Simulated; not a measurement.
**SnS (Cmcm): calculation of the elastic constants**

What are the elastic constants of SnS (Cmcm), and is the cell stable? Wanted for SnS (Cmcm): a calculation of the elastic constants.

The COD cell was measured well above room temperature, so it is larger than a cold one.

Computed with an electronic-structure code, driven from Python. Level of theory: DFT PBEsol, plane waves, PAW.

## (1) The structure

It takes space group Cmcm (No. 63, orthorhombic). Conventional cell: a = 4.148 Å, b = 11.480 Å, c = 4.177 Å, α = 90.00°, β = 90.00°, γ = 90.00°. Sn (site symmetry m2m) has 5 S at 2.63 to 2.96 Å as nearest neighbours. S (site symmetry m2m) is surrounded by 5 Sn at 2.63 to 2.96 Å.

The script reads POSCAR:

```text
SnS
1.0
   2.07400000   -5.74000000    0.00000000
   2.07400000    5.74000000    0.00000000
   0.00000000    0.00000000    4.17700000
Sn S
2 2
Direct
   0.88000000    0.12000000    0.25000000
   0.12000000    0.88000000    0.75000000
   0.65100000    0.34900000    0.25000000
   0.34900000    0.65100000    0.75000000
```

## (2) The script

Contents of run_elastic.py:

```python
"""Stiffness tensor and moduli of SnS."""

from dataclasses import replace

import dft as az
from ase.io import read
import numpy as np

atoms = read("POSCAR", format="vasp")
xtal = az.Crystal.from_ase(atoms)

calc = xtal.calculation()
calc = calc.functional(az.Functional.PBESOL)
calc = calc.pseudopotentials("paw").basis(470)
calc = calc.occupations("gaussian", width=0.01)
calc = calc.kpoints(6, 6, 6)
# first bring the cell to zero stress
rest = calc.relax(cell=True).run().lattice
relaxed = az.Crystal(lattice=az.Lattice.of(rest.cell_ang))
for site in rest.sites:
    relaxed = relaxed.atom(site.symbol, site.position_frac)
calc = replace(calc, crystal=relaxed)
print("relaxed volume {:.3f} A^3".format(abs(np.linalg.det(rest.cell_ang))))
res = calc.elastic("relaxed_ion").run()
elastic = res.elastic

print(np.array2string(np.round(elastic.c_gpa, 1) + 0.0, suppress_small=True))
print("Voigt stress of the unstrained cell (GPa, tension positive):", np.round(elastic.sigma0_gpa, 3) + 0.0)
print("smallest eigenvalue of C:", round(elastic.stability.min_eigenvalue_gpa, 1), "GPa; stable:", elastic.stability.stable)
# averaged moduli need a positive definite tensor
if elastic.stability.min_eigenvalue_gpa > 0:
    for name, value in elastic.moduli.to_plain().items():
        print(f"{name:14s} {value:9.3f}")
```

## (3) What the engine is handed

The package turns the script's settings into the engine's input (first run):

```yaml
crystal:
  lattice:
    - [2.074, -5.74, 0.0]
    - [2.074, 5.74, 0.0]
    - [0.0, 0.0, 4.177]
  atoms:
    - { symbol: Sn, position: [0.8800000000000001, 0.11999999999999993, 0.25] }
    - { symbol: Sn, position: [0.12000000000000001, 0.88, 0.75] }
    - { symbol: S, position: [0.651, 0.349, 0.25] }
    - { symbol: S, position: [0.349, 0.651, 0.75] }
basis:
  ecutwfc: 470.0
kpoints:
  mp_grid:
    grid: [6, 6, 6]
hamiltonian:
  xc: pbesol
  pseudopotentials:
    kind: paw
scf:
  occupations:
    method: gaussian
    width: 0.01
relax:
  cell: {}
```

## (4) Launch

Run with:

```console
$ python run_elastic.py
```

Standard output:

```text
relaxed volume 92.277 A^3
RunWarning: the elastic stencil's two pairs of strained cells disagree: C66 (strain 12) reads -12.98 GPa from the cells at ±δ and -12.51 from those at ±2δ, which the stencil makes -13.14; the limit is 2 % of the larger of the column's largest entry and 1 % of the largest entry among the columns whose own pairs agree. [...]
[[ 97.6  14.6  49.3   0.    0.    0. ]
 [ 14.6  61.5  15.1   0.    0.    0. ]
 [ 49.3  15.   96.1   0.    0.    0. ]
 [  0.    0.    0.   21.1   0.    0. ]
 [  0.    0.    0.    0.   66.8   0. ]
 [  0.    0.    0.    0.    0.  -13.1]]
Voigt stress of the unstrained cell (GPa, tension positive): [0.005 0.006 0.015 0.    0.    0.   ]
smallest eigenvalue of C: -13.1 GPa; stable: False
```

(Warnings from the package without file and line, shortened.)

Run time: 23 min. Hardware: 1 thread of Arm Neoverse V1, shared host; peak memory 0.66 GiB.

## (5) What changed from run to run

The engine's inputs for the other runs:

Run 2, against run 1:

```diff
@@ -3,3 +3,3 @@
-    - [2.074, -5.74, 0.0]
-    - [2.074, 5.74, 0.0]
-    - [0.0, 0.0, 4.177]
+    - [2.0184270172494676, -5.657047819155425, 0.0]
+    - [2.0184270172494676, 5.657047819155425, 0.0]
+    - [0.0, 0.0, 4.040715941895784]
@@ -7,4 +7,4 @@
-    - { symbol: Sn, position: [0.8800000000000001, 0.11999999999999993, 0.25] }
-    - { symbol: Sn, position: [0.12000000000000001, 0.88, 0.75] }
-    - { symbol: S, position: [0.651, 0.349, 0.25] }
-    - { symbol: S, position: [0.349, 0.651, 0.75] }
+    - { symbol: Sn, position: [0.876487398629545, 0.12351260137045506, 0.25] }
+    - { symbol: Sn, position: [0.12351260137045506, 0.876487398629545, 0.7500000000000001] }
+    - { symbol: S, position: [0.6477355935596704, 0.35226440644032964, 0.25] }
+    - { symbol: S, position: [0.35226440644032964, 0.6477355935596704, 0.7500000000000001] }
@@ -24,2 +24,2 @@
-relax:
-  cell: {}
+elastic:
+  mode: relaxed_ion
```

Lines on the test bed's own set-up are left out of the output.

A comment line of the script is reworded here; the code is as run.

## (6) The runs side by side

One row for each of the 2 runs:

| run | kind of run | energy from run 2 (meV/atom) | final volume (Å³/atom) | SCF cycles in all | CPU time (s) |
| --- | --- | --- | --- | --- | --- |
| 1 | relaxation | 0.00 | 23.07 | 38 | 60 |
| 2 | elastic constants | 0.00 | 23.07 | 982 | 1300 |

## (7) How the relaxation of run 1 went

The steps of the relaxation:

```
step  E - E(step 1) (eV/cell)  largest force component (eV/Å)  pressure (GPa)  volume (Å³)
   1                   0.0000                          0.4935           -4.30        99.45
   2                   0.0017                          0.6250            4.27        88.50
   3                  -0.1193                          0.0795           -0.99        93.69
   4                  -0.1249                          0.0219            0.18        92.02
   5                  -0.1251                          0.0109            0.00        92.32
   6                  -0.1251                          0.0012            0.00        92.28
   7                  -0.1247                          0.0011           -0.01        92.28
```

Step 1 is the start. Step 7 repeats the geometry before it on a plane-wave basis chosen anew for that cell, so its energy need not be comparable with the rows above. Step 2 was tried and not accepted.

Lengths and angles in the start's conventional setting:

|  | before | after | change |
| --- | --- | --- | --- |
| a (Å) | 4.148 | 4.037 | -2.7 % |
| b (Å) | 11.480 | 11.314 | -1.4 % |
| c (Å) | 4.177 | 4.041 | -3.3 % |
| volume (Å³/atom) | 24.86 | 23.07 | -7.2 % |
| shortest distance (Å) | 2.629 | 2.588 | -1.6 % |
| space group (0.01 Å) | Cmcm | Cmcm | same |

The run keeps the 8 symmetry operations of the start, so it could not have lowered the symmetry.

## (8) The elastic tensor

C in GPa, Voigt order xx yy zz yz xz xy:

```
 97.6  14.6  49.3   0.0   0.0   0.0
 14.6  61.5  15.1   0.0   0.0   0.0
 49.3  15.0  96.1   0.0   0.0   0.0
  0.0   0.0   0.0  21.1   0.0   0.0
  0.0   0.0   0.0   0.0  66.8   0.0
  0.0   0.0   0.0   0.0   0.0 -13.1
```

Its eigenvalues (GPa): -13.1, 21.1, 47.5, 56.6, 66.8, 151.0.

## (9) Results

```
                                                  quantity                                                                       value
                                             runs compared                                                                           2
                          moves of the relaxation of run 1                                                                           4
energy gained in run 1 (ahead of the last change of basis)                                                               31.3 meV/atom
                     last largest force component of run 1                                                                 0.0011 eV/Å
                        relaxed conventional cell of run 1  a = 4.037 Å, b = 11.314 Å, c = 4.041 Å, α = 90.00°, β = 90.00°, γ = 90.00°
                           space group at the end of run 1                                                                        Cmcm
                                       bulk modulus (Hill)                                                                    43.3 GPa
                                     least eigenvalue of C                                                                   -13.1 GPa
```

In words: The dearest, run 2 (elastic constants), took some 20 times as long as run 1 (relaxation). In run 1, over 4 moves the cell shrank by 7.2 % in volume, and the space group stayed Cmcm. C has a negative eigenvalue, so this cell is unstable against a strain and its averaged moduli mean little. Notes:
- The gap on the mesh is very small: a semilocal functional closes or nearly closes the gap of many narrow semiconductors.
- Of the deposited cell: it was measured well above room temperature.
- The constants belong to the cell that was strained; where it wasn't relaxed first it may be under stress.
